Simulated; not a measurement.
**Energy ranking of BeRhS₃ structures**

Computed with DFT PBE, scalar-relativistic, plane waves, PAW. Settings: cutoff 420 eV, Γ-centred meshes spaced at most about 0.3 Å⁻¹, and about 0.25 Å⁻¹ or finer for metals (2π included), Gaussian smearing. Spin is collinear in cells that carry moments; the others ran without spin or lost their moments.

The zero of energy is the elements' standard structures at the same level; no fitted shifts are applied.

Temperature and zero-point effects are left out. Only the structures computed here compete, so a lower one can exist. In P4/mmm, Pm-3m at 15.1 Å³/atom, P6/mmm at 19.5 Å³/atom, Pm-3m at 19.7 Å³/atom an odd number of electrons in the primitive cell allows no gap without spin; a larger cell or a magnetic state could open one. The reference form of S is held partly by dispersion forces, which this level lacks. The magnetic state reached may not be the lowest.

Invented guesses were relaxed alike, and ends that match in structure, energy and magnetic state were merged. ΔE counts from the first row. Coordination counts S atoms around Be and Rh (those within 1.25 times the shortest such distance or 1.15 times the sum of covalent radii; the shortest distance is added where it is long for a bond). The ends were matched against large subsets of the Crystallography Open Database and the Materials Project, so a missing match doesn't prove that a structure is unreported.

| # | reached from | type and space group | atoms | Å³/atom | coordination | ΔE (meV/atom) | gap on mesh (eV) | moments | in databases |
| --- | --- | --- | --- | --- | --- | --- | --- | --- | --- |
| 1 | random cell | P4/mmm (No. 123) | 5 | 18.3 | Be 8 from 3.2 Å, Rh 2 | 0 | 0.00 | none | no match |
| 2 | random cell | cubic perovskite, Pm-3m (No. 221) | 5 | 15.1 | Be 6, Rh 12 from 3.0 Å | 158 | 0.00 | none | no match |
| 3 | random cell | P6/mmm (No. 191) | 5 | 19.5 | Be 12 from 3.3 Å, Rh 6 | 306 | 0.00 | none | no match |
| 4 | AlFe3H type (Pm-3m) | cubic perovskite, Pm-3m (No. 221) | 5 | 19.7 | Be 12 from 3.3 Å, Rh 6 | 449 | 0.00 | none | no match |
| 5 | random cell | P6/mmm (No. 191) | 5 | 17.9 | Be 6 from 2.5 Å, Rh 12 from 3.2 Å | 593 | 0.00 | parallel, 0.4 μB | no match |

The lowest: Space group P4/mmm (No. 123), tetragonal, a = 3.231 Å, c = 8.759 Å. Be is surrounded by 4 Rh at 2.28 Å; Rh is surrounded by 2 S at 2.26 Å and 4 Be at 2.28 Å; S on a site of symmetry 4mm is surrounded by 1 S at 2.12 Å and 1 Rh at 2.26 Å; S on a site of symmetry 4/mmm is surrounded by 2 S at 2.12 Å. Its energy over the elements is +0.38 eV/atom. It can't be a ground state, since the elements alone are lower. An observed structure of this formula, if there is one, may be missing.

```yaml
crystal:
  lattice:
    - [3.23125, 0.00000, 0.00000]
    - [0.00000, 3.23125, 0.00000]
    - [0.00000, 0.00000, 8.75856]
  atoms:
    - { symbol: Be, position: [0.00000, 0.00000, 0.50000] }
    - { symbol: Rh, position: [0.50000, 0.50000, 0.50000] }
    - { symbol: S, position: [0.50000, 0.50000, 0.24219] }
    - { symbol: S, position: [0.50000, 0.50000, 0.75781] }
    - { symbol: S, position: [0.50000, 0.50000, 0.00000] }
```

The second: Space group Pm-3m (No. 221), cubic, a = 4.223 Å. Be is surrounded by 6 S at 2.11 Å; around Rh lie 12 S at 2.99 Å; S is surrounded by 2 Be at 2.11 Å, 4 Rh at 2.99 Å and 8 S at 2.99 Å. Counting S atoms around Be and Rh, the first has Be 8 from 3.2 Å, Rh 2 and the second has Be 6, Rh 12 from 3.0 Å. The first holds S–S units of three or more atoms (shortest 2.12 Å); in the second the shortest S–S distance is 2.99 Å. Cells relaxed within their symmetry can be saddle points.

```xyz
5
Lattice="4.2233 0.0000 0.0000 0.0000 4.2233 0.0000 0.0000 0.0000 4.2233" Properties=species:S:1:pos:R:3 pbc="T T T"
Be    0.0000    0.0000    0.0000
Rh    2.1117    2.1117    2.1117
S     2.1117    0.0000    0.0000
S     0.0000    2.1117    0.0000
S     0.0000    0.0000    2.1117
```

Some structure types and database cells were kept out of the candidates from the start, so a known form may be missing.
